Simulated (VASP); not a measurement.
# Cr in VASP: relaxation of the atoms with PBEsol

Aim: the relaxation of the atoms of Cr with PBEsol.

All numbers are computed with VASP 6.6.1; they aren't measurements. Logs are shortened: lines on timing, memory, paths and dates and some standing lists are left out, and cuts for length are marked.

### 1 Starting point

The cell holds a slab with vacuum, 16 atoms: a = 3.845 Å, b = 5.437 Å, c = 30.338 Å, α = 90.00°, β = 90.00°, γ = 90.00°.

The cell was built by a generator and needn't be a form met in nature.

### 2 Relaxation of the atoms, PBEsol

The input, INCAR:

```
SYSTEM = Cr
PREC     = Accurate       ! precision mode
ENCUT    = 520            ! plane-wave cutoff, eV
EDIFF    = 1E-7           ! SCF threshold, eV
ISMEAR   = 1              ! smearing method
SIGMA    = 0.1            ! smearing width, eV
LREAL    = .FALSE.        ! projectors in reciprocal space
LASPH    = .TRUE.         ! aspherical terms in the spheres
NELM     = 120            ! most SCF steps
ALGO     = Normal         ! electronic algorithm
ISIF     = 2              ! what is computed and relaxed
LWAVE    = .FALSE.        ! write WAVECAR
LCHARG   = .FALSE.        ! write CHGCAR
LDIPOL   = .TRUE.       
IDIPOL   = 3            
DIPOL    = 0.5 0.5 0.500
GGA      = PS             ! functional
IBRION   = 2              ! ionic algorithm
NSW      = 90             ! ionic steps
EDIFFG   = -0.02          ! ionic threshold
KPAR     = 4
```

The input, KPOINTS:

```
Automatic mesh
0
G
  9 6 1
  0 0 0
```

The input, POSCAR:

```
Cr
1.0
    3.8445820100      0.0000000000      0.0000000000
    0.0000000000      5.4370600000      0.0000000000
    0.0000000000      0.0000000000     30.3380669500
Cr
16
Direct
    1.0000000000      0.7500000000      0.3982043900
    0.5000000000      0.5000000000      0.3982043900
    1.0000000000      0.2500000000      0.3982043900
    0.5000000000      0.0000000000      0.3982043900
    1.0000000000      0.5000000000      0.4660692300
    0.5000000000      0.2500000000      0.4660692300
    1.0000000000      0.0000000000      0.4660692300
    0.5000000000      0.7500000000      0.4660692300
    1.0000000000      0.2500000000      0.5339340800
    0.5000000000      1.0000000000      0.5339340800
    0.0000000000      0.7500000000      0.5339340800
    0.5000000000      0.5000000000      0.5339340800
    1.0000000000      0.0000000000      0.6017956100
    0.5000000000      0.7500000000      0.6017956100
    0.0000000000      0.5000000000      0.6017956100
    0.5000000000      0.2500000000      0.6017956100
```

Potentials or basis: VASP PAW PBE potentials, release 64 (Cr_pv).

On the command line:

```
$ cat potpaw_PBE.64/Cr_pv/POTCAR > POTCAR
$ mpirun -np 4 vasp_std > vasp.out
```

OUTCAR:

```text
SYSTEM = Cr
   PREC = Accurate
   ENCUT = 520
   EDIFF = 1E-7
   ISMEAR = 1
   LREAL = .FALSE.
   LASPH = .TRUE.
   NELM = 120
   ISIF = 2
   GGA = PS
   IBRION = 2
   NSW = 90
   EDIFFG = -0.02

 ion  position               nearest neighbor table
   1  0.000  0.750  0.398-   2 2.35   4 2.35   2 2.35   4 2.35   5 2.47   7 2.47   3 2.72   3 2.72
                             8 2.82   8 2.82
   2  0.500  0.500  0.398-   1 2.35   3 2.35   1 2.35   3 2.35   6 2.47   8 2.47   4 2.72   4 2.72
                             5 2.82   5 2.82
   3  0.000  0.250  0.398-   2 2.35   4 2.35   2 2.35   4 2.35   5 2.47   7 2.47   1 2.72   1 2.72
                             6 2.82   6 2.82
   4  0.500  0.000  0.398-   1 2.35   3 2.35   1 2.35   3 2.35   6 2.47   8 2.47   2 2.72   2 2.72
                             7 2.82   7 2.82
   5  0.000  0.500  0.466-   6 2.35   8 2.35   6 2.35   8 2.35   1 2.47   3 2.47   9 2.47  11 2.47
                             7 2.72   7 2.72   2 2.82   2 2.82  12 2.82  12 2.82
   6  0.500  0.250  0.466-   5 2.35   7 2.35   5 2.35   7 2.35   2 2.47   4 2.47  10 2.47  12 2.47
                             8 2.72   8 2.72   3 2.82   3 2.82   9 2.82   9 2.82
   7  0.000  0.000  0.466-   6 2.35   8 2.35   6 2.35   8 2.35   1 2.47   3 2.47   9 2.47  11 2.47
                             5 2.72   5 2.72   4 2.82   4 2.82  10 2.82  10 2.82
   8  0.500  0.750  0.466-   5 2.35   7 2.35   5 2.35   7 2.35   2 2.47   4 2.47  10 2.47  12 2.47
                             6 2.72   6 2.72   1 2.82   1 2.82  11 2.82  11 2.82
   9  0.000  0.250  0.534-  10 2.35  12 2.35  10 2.35  12 2.35  13 2.47  15 2.47   5 2.47   7 2.47
                            11 2.72  11 2.72  16 2.82  16 2.82   6 2.82   6 2.82
  10  0.500  0.000  0.534-   9 2.35  11 2.35   9 2.35  11 2.35  14 2.47  16 2.47   6 2.47   8 2.47
                            12 2.72  12 2.72  13 2.82  13 2.82   7 2.82   7 2.82
  11  0.000  0.750  0.534-  10 2.35  12 2.35  10 2.35  12 2.35  13 2.47  15 2.47   5 2.47   7 2.47
                             9 2.72   9 2.72  14 2.82  14 2.82   8 2.82   8 2.82
  12  0.500  0.500  0.534-   9 2.35  11 2.35   9 2.35  11 2.35  14 2.47  16 2.47   6 2.47   8 2.47
                            10 2.72  10 2.72  15 2.82  15 2.82   5 2.82   5 2.82
  13  0.000  0.000  0.602-  14 2.35  16 2.35  14 2.35  16 2.35   9 2.47  11 2.47  15 2.72  15 2.72
                            10 2.82  10 2.82
  14  0.500  0.750  0.602-  13 2.35  15 2.35  13 2.35  15 2.35  10 2.47  12 2.47  16 2.72  16 2.72
                            11 2.82  11 2.82
  15  0.000  0.500  0.602-  14 2.35  16 2.35  14 2.35  16 2.35   9 2.47  11 2.47  13 2.72  13 2.72
                            12 2.82  12 2.82
  16  0.500  0.250  0.602-  13 2.35  15 2.35  13 2.35  15 2.35  10 2.47  12 2.47  14 2.72  14 2.72
                             9 2.82   9 2.82

  LATTYP: Found a simple orthorhombic cell.
 ALAT       =     3.8445820100
 B/A-ratio  =     1.4142135571
 C/A-ratio  =     7.8911223304

  Lattice vectors:

 A1 = (   3.8445820100,   0.0000000000,   0.0000000000)
 A2 = (   0.0000000000,   5.4370600000,   0.0000000000)
 A3 = (   0.0000000000,   0.0000000000,  30.3380669500)

Analysis of symmetry for initial positions (statically):
=====================================================================
 Subroutine PRICEL returns following result:

  LATTYP: Found a base centered orthorhombic cell.
 ALAT       =     2.7185300000
 B/A-ratio  =     1.4142135676
 C/A-ratio  =    11.1597322634

  Lattice vectors:

 A1 = (  -1.9222910050,  -1.3592650000,   0.0000000000)
 A2 = (   1.9222910050,  -1.3592650000,   0.0000000000)
 A3 = (   0.0000000000,   0.0000000000,  30.3380669500)

   4 primitive cells build up your supercell.

 Routine SETGRP: Setting up the symmetry group for a
 simple orthorhombic supercell.

 Subroutine GETGRP returns: Found  8 space group operations
 (whereof  4 operations were pure point group operations)
 out of a pool of  8 trial point group operations.

The static configuration has the point symmetry C_2v.
 The point group associated with its full space group is D_2h.

Analysis of symmetry for dynamics (positions and initial velocities):
=====================================================================
 Subroutine PRICEL returns following result:

  LATTYP: Found a base centered orthorhombic cell.
 ALAT       =     2.7185300000
 B/A-ratio  =     1.4142135676
 C/A-ratio  =    11.1597322634

  Lattice vectors:

 A1 = (  -1.9222910050,  -1.3592650000,   0.0000000000)
 A2 = (   1.9222910050,  -1.3592650000,   0.0000000000)
 A3 = (   0.0000000000,   0.0000000000,  30.3380669500)

   4 primitive cells build up your supercell.

 Routine SETGRP: Setting up the symmetry group for a
 simple orthorhombic supercell.

 Subroutine GETGRP returns: Found  8 space group operations
 (whereof  4 operations were pure point group operations)
[... 31 lines left out ...]
                 1           1
                 2           5
                 3          11
                 4          13

----------------------------------------------------------------------------------------

 KPOINTS: Automatic mesh

Automatic generation of k-mesh.
 Grid dimensions read from file:
 generate k-points for:    9    6    1

 Generating k-lattice:

  Cartesian coordinates                     Fractional coordinates (reciprocal lattice)
     0.028900700  0.000000000  0.000000000     0.111111111  0.000000000  0.000000000
     0.000000000  0.030653821  0.000000000     0.000000000  0.166666667  0.000000000
     0.000000000  0.000000000  0.032961889     0.000000000  0.000000000  1.000000000

  Length of vectors
     0.028900700  0.030653821  0.032961889

  Shift w.r.t. Gamma in fractional coordinates (k-lattice)
     0.000000000  0.000000000  0.000000000

 Subroutine IBZKPT returns following result:
 ===========================================

 Found     20 irreducible k-points:

 Following reciprocal coordinates:
            Coordinates               Weight
  0.000000  0.000000  0.000000      1.000000
  0.111111  0.000000  0.000000      2.000000
  0.222222  0.000000  0.000000      2.000000
  0.333333  0.000000  0.000000      2.000000
  0.444444  0.000000  0.000000      2.000000
  0.000000  0.166667  0.000000      2.000000
[... 12 lines left out ...]
  0.333333  0.500000  0.000000      2.000000
  0.444444  0.500000  0.000000      2.000000
   k-points           NKPTS =     20   k-points in BZ     NKDIM =     20   number of bands    NBANDS=    115
   number of dos      NEDOS =    301   number of ions     NIONS =     16
   total plane-waves  NPLWV = 288000
   dimension x,y,z NGX =    30 NGY =   40 NGZ =  240
   dimension x,y,z NGXF=    60 NGYF=   80 NGZF=  480
   ions per type =              16
   NGX,Y,Z   is equivalent  to a cutoff of  12.97, 12.23, 13.15 a.u.
   NGXF,Y,Z  is equivalent  to a cutoff of  25.94, 24.46, 26.30 a.u.
 SYSTEM =  Cr
   PREC   = accura    normal or accurate (medium, high low for compatibility)
   ISTART =      0    job   : 0-new  1-cont  2-samecut
   ICHARG =      2    charge: 1-file 2-atom 10-const
   ISPIN  =      1    spin polarized calculation?
   LNONCOLLINEAR =      F non collinear calculations
   LSORBIT =      F    spin-orbit coupling
   LASPH  =      T    aspherical Exc in radial PAW
   ENCUT  =  520.0 eV  38.22 Ry    6.18 a.u.   7.15 10.11 56.41*2*pi/ulx,y,z
   NELM   =    120;   NELMIN=  2; NELMDL= -5     # of ELM steps
   EDIFF  = 0.1E-06   stopping-criterion for ELM
   LREAL  =      F    real-space projection
   EDIFFG = -.2E-01   stopping-criterion for IOM
   NSW    =     90    number of steps for IOM
   IBRION =      2    ionic relax: 0-MD 1-quasi-New 2-CG
   NFREE  =      1    steps in history (QN), initial steepest desc. (CG)
   ISIF   =      2    stress and relaxation
   ISYM   =      2    0-nonsym 1-usesym 2-fastsym
   POTIM  = 0.5000    time-step for ionic-motion
   TEBEG  =    0.0;   TEEND  =   0.0 temperature during run
   PSTRESS=    0.0 pullay stress
   NELECT =     192.0000    total number of electrons
   NUPDOWN=      -1.0000    fix difference up-down
   EMIN   =  10.00;   EMAX   =-10.00  energy-range for DOS
   EFERMI =   0.00;   METHOD = LEGACY
   ISMEAR =     1;   SIGMA  =   0.10  broadening in eV -4-tet -1-fermi 0-gaus
   EFERMI_NEDOS =   21; number of points for ismear=-14 and -15
   IALGO  =     38    algorithm
   IMIX   =      4    mixing-type and parameters
     AMIX     =   0.40;   BMIX     =  1.00
     AMIX_MAG =   1.60;   BMIX_MAG =  1.00
  volume/ion in A,a.u.               =      39.64       267.47
  Fermi-wavevector in a.u.,A,eV,Ry     =   1.099280  2.077337 16.441494  1.208416
  Thomas-Fermi vector in A             =   2.235671
   LORBIT       =      0    0 simple, 1 ext, 2 COOP (PROOUT), +10 PAW based schemes
   GGA     = PS    functional components
   LHFCALC =     F    Hartree Fock is set to
   AEXX    =    0.0000 exact exchange contribution
   IVDW    =     0    specifies the selected vdW correction
   LEPSILON=     F    determine dielectric tensor
   LRPA    =     F    only Hartree local field effects (RPA)
 conjugate gradient relaxation of ions
 non-spin polarized calculation
 Methfessel and Paxton  Order N= 1 SIGMA  =   0.10
  energy-cutoff  :      520.00
  volume of cell :      634.16
 maximum number of plane-waves:     17162
 NGX is ok and might be reduce to    30
   NGX = 15   NGY = 21   NGZ =113

--------------------------------------- Ionic step        1  -------------------------------------------

 number of electron     191.9999837 magnetization

 Free energy of the ion-electron system (eV)
  ---------------------------------------------------
  ext. energy  EPLUGINS =         0.00000000
  ---------------------------------------------------
  free energy    TOTEN  =      -153.73346456 eV

  energy without entropy =     -153.73895101  energy(sigma->0) =     -153.73529338

------------------------ aborting loop because EDIFF is reached ----------------------------------------

  FORCE on cell =-STRESS in cart. coord.  units (eV):
  Direction    XX          YY          ZZ          XY          YZ          ZX
  --------------------------------------------------------------------------------------
  -------------------------------------------------------------------------------------
  Total        1.5371935      8.2828795     -8.3440033      0.0000000      0.0000000      0.0000000
  in kB        3.8836311     20.9262191    -21.0806448      0.0000000      0.0000000      0.0000000
  external PRESSURE =       1.2430685 kB  Pullay stress =       0.0000000 kB
[... 187 lines left out ...]
--------------------------------------- Ionic step        5  -------------------------------------------

 number of electron     191.9999850 magnetization

 dipolmoment           0.000000      0.000000     -0.002448 electrons x Angstroem

 Free energy of the ion-electron system (eV)
  ---------------------------------------------------
  ext. energy  EPLUGINS =         0.00000000
  ---------------------------------------------------
  free energy    TOTEN  =      -153.86161686 eV

  energy without entropy =     -153.86854462  energy(sigma->0) =     -153.86392612

 E-fermi :  -0.4233     XC(G=0):  -4.5519

 val. band max:       -0.4235210132   @ k =   0.3333   0.1667   0.0000
 cond. band min:      -0.4232358010   @ k =   0.1111   0.0000   0.0000
 fundamental gap:      0.0002852122
 Fermi energy:        -0.4233466765

 k-point     1 :       0.0000    0.0000    0.0000
  band No.  band energies     occupation
      1     -44.2350      2.00000
      2     -44.0921      2.00000
      3     -44.0162      2.00000
      4     -43.8358      2.00000
      5     -43.8358      2.00000
      6     -43.8270      2.00000
[... 2209 lines left out ...]
    107       0.4107     -0.00000
    108       0.4107     -0.00000
 [bands above 108 left out]

------------------------ aborting loop because EDIFF is reached ----------------------------------------

 vacuum level on the upper side and lower side of the slab       (xc-potential included)        -0.073        -0.052

  FORCE on cell =-STRESS in cart. coord.  units (eV):
  Direction    XX          YY          ZZ          XY          YZ          ZX
  --------------------------------------------------------------------------------------
  -------------------------------------------------------------------------------------
  Total        6.9565575     11.4604316     -0.1169109      0.0000000      0.0000000      0.0000000
  in kB       17.5753427     28.9541217     -0.2953688      0.0000000      0.0000000      0.0000000
  external PRESSURE =      15.4113652 kB  Pullay stress =       0.0000000 kB
[... 31 lines left out ...]
  FREE ENERGIE OF THE ION-ELECTRON SYSTEM (eV)
  ---------------------------------------------------
  free  energy   TOTEN  =      -153.8616168614 eV

  energy  without entropy=     -153.8685446244  energy(sigma->0) =     -153.86392612

 reached required accuracy - stopping structural energy minimisation

 vacuum level on the upper side and lower side of the slab         4.678         4.699
```

Run time: 45 min. Hardware: 4 MPI ranks of AMD EPYC 7R13 (Zen 3), shared host; peak memory 1.4 GiB.

Results:

* Free energy: -153.8616 eV
* Energy gained by relaxing: 8.0 meV/atom
* Ionic steps: 5
* Largest force after relaxing: 0.017 eV/Å
* Band gap on the k mesh: none (metal or under the smearing width)

Forces in eV/Å, atoms in the order of the input:
```
Cr   0.000  0.000 -0.004
Cr   0.000  0.000 -0.004
Cr   0.000  0.000 -0.004
Cr   0.000  0.000 -0.004
Cr   0.000  0.000  0.017
Cr   0.000  0.000  0.017
Cr   0.000  0.000  0.017
Cr   0.000  0.000  0.017
Cr   0.000  0.000 -0.017
Cr   0.000  0.000 -0.017
Cr   0.000  0.000 -0.017
Cr   0.000  0.000 -0.017
Cr   0.000  0.000  0.004
Cr   0.000  0.000  0.004
Cr   0.000  0.000  0.004
Cr   0.000  0.000  0.004
```

Step by step:
```
step  energy change (eV)  largest force (eV/Å)  pressure (GPa)
   1              0.0000                0.4542            0.12
   2             -0.0776                0.2058            0.57
   3             -0.0800                0.1866            0.67
   4             -0.1004                0.1482            0.88
   5             -0.1282                0.0171            1.54
```

Final structure:
```yaml
crystal:
  lattice:
    - [3.84458, 0.00000, 0.00000]
    - [0.00000, 5.43706, 0.00000]
    - [0.00000, 0.00000, 30.33807]
  atoms:
    - { symbol: Cr, position: [0.00000, 0.75000, 0.40057] }
    - { symbol: Cr, position: [0.50000, 0.50000, 0.40057] }
    - { symbol: Cr, position: [0.00000, 0.25000, 0.40057] }
    - { symbol: Cr, position: [0.50000, 0.00000, 0.40057] }
    - { symbol: Cr, position: [0.00000, 0.50000, 0.46622] }
    - { symbol: Cr, position: [0.50000, 0.25000, 0.46622] }
    - { symbol: Cr, position: [0.00000, 0.00000, 0.46622] }
    - { symbol: Cr, position: [0.50000, 0.75000, 0.46622] }
    - { symbol: Cr, position: [0.00000, 0.25000, 0.53379] }
    - { symbol: Cr, position: [0.50000, 0.00000, 0.53379] }
    - { symbol: Cr, position: [0.00000, 0.75000, 0.53379] }
    - { symbol: Cr, position: [0.50000, 0.50000, 0.53379] }
    - { symbol: Cr, position: [0.00000, 0.00000, 0.59943] }
    - { symbol: Cr, position: [0.50000, 0.75000, 0.59943] }
    - { symbol: Cr, position: [0.00000, 0.50000, 0.59943] }
    - { symbol: Cr, position: [0.50000, 0.25000, 0.59943] }
```

Levels at points of the mesh, in eV from the Fermi level:
| k point | band 94 | band 95 | band 96 | band 97 | band 98 | band 99 |
| --- | --- | --- | --- | --- | --- | --- |
| (0.00, 0.00, 0.00) | -0.72 | -0.38 | -0.36 | 0.14 | 0.14 | 0.16 |
| (0.00, 0.50, 0.00) | -0.51 | -0.05 | -0.05 | 0.11 | 0.11 | 0.24 |

Caveat: the PAW data sets were made with another functional, which shifts forces and pressure a little; the run has no spin polarisation. Spin polarisation is off, so any magnetic state and its effect on volume and gap are missing.
